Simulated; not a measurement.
## What a trial cell of Ca₂Bi relaxes into

These are results of DFT PBE, scalar-relativistic, plane waves, PAW, not measurements. Cutoff 420 eV, Γ-centred k mesh, Gaussian smearing, no spin polarisation in the final step.

Ca₂Bi was placed on the 3R molybdenite structure type (R3m, No. 160), with Bi in place of Mo, Ca in place of S, at a guessed volume.

```
CELL_PARAMETERS angstrom
1.87992 1.08537 7.27875
-1.87992 1.08537 7.27875
0.00000 -2.17074 7.27875
ATOMIC_POSITIONS crystal
Ca 0.74840 0.74840 0.74840
Ca 0.58490 0.58490 0.58490
Bi 0.00000 0.00000 0.00000
```

Steps on the 6×6×6 mesh (3 atoms). 7 of 7 steps are shown, and the free energy counts from the last. Trial steps that were taken back and renewals of the plane-wave basis can be among the rows.

| step | ΔF (meV/atom) | V (Å³/atom) | P (GPa) | largest force component (eV/Å) |
| --- | --- | --- | --- | --- |
| 1 | 655.1 | 29.70 | 19.96 | 3.280 |
| 2 | 137.2 | 32.85 | 7.10 | 1.142 |
| 3 | 23.5 | 36.07 | 1.98 | 0.441 |
| 4 | 16.5 | 35.78 | 1.05 | 0.304 |
| 5 | 2.1 | 37.69 | -0.09 | 0.008 |
| 6 | 1.1 | 37.62 | 0.05 | 0.011 |
| 7 | 0.0 | 37.62 | 0.11 | 0.012 |

Steps on the 12×12×12 mesh (3 atoms). 10 of 13 steps are shown, and the free energy counts from the last.

| step | ΔF (meV/atom) | V (Å³/atom) | P (GPa) | largest force component (eV/Å) |
| --- | --- | --- | --- | --- |
| 1 | 40.8 | 37.62 | 0.12 | 0.079 |
| 2 | 39.0 | 37.98 | 0.10 | 0.054 |
| 3 | 34.7 | 40.35 | 0.16 | 0.020 |
| 4 | 23.3 | 42.25 | 0.05 | 0.134 |
| 5 | 15.3 | 44.48 | 0.14 | 0.427 |
| 6 | 10.0 | 42.96 | 0.00 | 0.158 |
| 8 | 5.0 | 43.42 | -0.33 | 0.101 |
| 9 | 2.6 | 42.64 | -0.01 | 0.024 |
| 11 | 0.2 | 42.65 | 0.12 | 0.000 |
| 13 | 0.0 | 42.81 | 0.02 | 0.004 |

A final relaxation ran on a 12×12×12 mesh. The relaxed crystal, R3m (No. 160):

```
Ca Bi
1.0
     2.31722    1.33785    6.90527
    -2.31722    1.33785    6.90527
     0.00000   -2.67570    6.90527
Ca Bi
2 1
Direct
  0.75152 0.75152 0.75152
  0.58218 0.58218 0.58218
  0.99960 0.99960 0.99960
```

```
Volume per atom          : 42.81 Å³
Density                  : 3.74 g/cm³
Energy over the elements : -0.41 eV/atom
Gap on the 12×12×12 mesh : 0 eV (a metal)
```

Formation energies are uncorrected and refer to the elements' standard structures at the same level.

The final run used a 12×12×12 mesh on its 3-atom cell and 0.10 eV smearing. The k mesh leaves about 4 meV/atom of noise in metals. Spin–orbit coupling is left out.

Symmetry constrained the relaxation, so the result can be a saddle point.

Cost: 4 runs of about 6.3 core-minutes in all, on Intel Xeon 6975P-C (Granite Rapids) (shared hosts).